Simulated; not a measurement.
A trial structure of ZrH₅ was built thus: species swapped into a database cell of YMg5 (C2/m, No. 12), with Zr on the Y sites and H on the Mg sites. Lengths were set from tabulated atomic sizes, so they are only a guess.

```cif
data_structure
_symmetry_space_group_name_H-M 'P 1'
_symmetry_Int_Tables_number 1
_cell_length_a 4.9663
_cell_length_b 4.9663
_cell_length_c 5.6067
_cell_angle_alpha 107.049
_cell_angle_beta 107.049
_cell_angle_gamma 34.335
_cell_volume 74.23
loop_
_atom_site_label
_atom_site_type_symbol
_atom_site_fract_x
_atom_site_fract_y
_atom_site_fract_z
_atom_site_occupancy
Zr1 Zr 0.50000 0.50000 0.50000 1
H1 H 0.17599 0.17599 0.32896 1
H2 H 0.82746 0.82746 0.15387 1
H3 H 0.50000 0.50000 0.00000 1
H4 H 0.17254 0.17254 0.84613 1
H5 H 0.82401 0.82401 0.67104 1
```

All numbers below come from DFT PBE, scalar-relativistic, plane waves, PAW. Cutoff 420 eV, Gaussian smearing, Γ-centred meshes. Cell and atoms relax first on a coarse mesh, the cell is then made exact in the group found at 0.06 to 0.08 Å, and last on a converged mesh; the steps can't lower the symmetry of their start. No spin polarisation.

A guess keeps its type if space group and coordination stay and the shape of the cell changes little (axis ratios within about 15 %, angles within 6°); the volume may change.

Q: Will the relaxed cell still be of the starting type?

A: It doesn't keep its type. The symmetry goes from C2/m (No. 12) to P6/mmm (No. 191). The volume per atom shrinks by 48.3 %, from 12.4 to 6.4 Å³. The shortest distance goes from 2.39 Å (H–H) to 1.89 Å (H–H). Counting neighbours within 15 % of an atom's shortest distance, the start has H 9/10, Zr 14 and the end H 7/14, Zr 14. In detail, at the end Zr has 14 H at 2.06–2.12 Å; H on a site of symmetry 3m is surrounded by 4 H at 1.89–1.92 Å, 3 Zr at 2.12 Å and 4 H at 2.19–2.20 Å; around H on a site of symmetry 6/mmm lie 2 Zr at 2.06 Å and 12 H at 2.19 Å.

```cif
data_structure
_symmetry_space_group_name_H-M 'P 1'
_symmetry_Int_Tables_number 1
_cell_length_a 3.2800
_cell_length_b 3.2800
_cell_length_c 4.1158
_cell_angle_alpha 90.000
_cell_angle_beta 90.000
_cell_angle_gamma 120.000
_cell_volume 38.35
loop_
_atom_site_label
_atom_site_type_symbol
_atom_site_fract_x
_atom_site_fract_y
_atom_site_fract_z
_atom_site_occupancy
Zr1 Zr 0.00000 0.00000 0.50000 1
H1 H 0.33333 0.66667 0.26689 1
H2 H 0.66667 0.33333 0.26689 1
H3 H 0.00000 0.00000 0.00000 1
H4 H 0.33333 0.66667 0.73311 1
H5 H 0.66667 0.33333 0.73311 1
```

The zero of energy is the elements' standard structures at the same level (H₂ as a molecule); no fitted shifts are applied.

Q: At what energy does it end?

A: −0.05 eV/atom.

The last run used a 12×12×8 mesh (in the run's order of axes) for its 6-atom cell and Gaussian smearing of 0.10 eV. With hydrogen, zero-point motion can shift formation energies by some tens of meV/atom. Symmetry constrained the relaxation, so the result can be a saddle point. Another cell of the same search, in P-3m1, lies 130 meV/atom lower, so this cell isn't the stable form at this level.

In counts of neighbours, a slash parts the counts of unlike sites.

Wall times, where recorded: PBE single point (6 atoms), 7.4 s; PBE cell relaxation (3 runs, 6 to 12 atoms), 45 s to 1.7 min each. They ran on one thread of Intel Xeon at 2.5 GHz (Skylake/Cascade Lake). Launch command: `dft run input.yaml --threads 1 --pin off --max-ram 2560MiB --backend cpu --events-out ev --progress --plain --runs-dir out`. The times give a sense of scale, and aren't a controlled comparison. The hosts were shared, so the times are rough. The program was a development build.
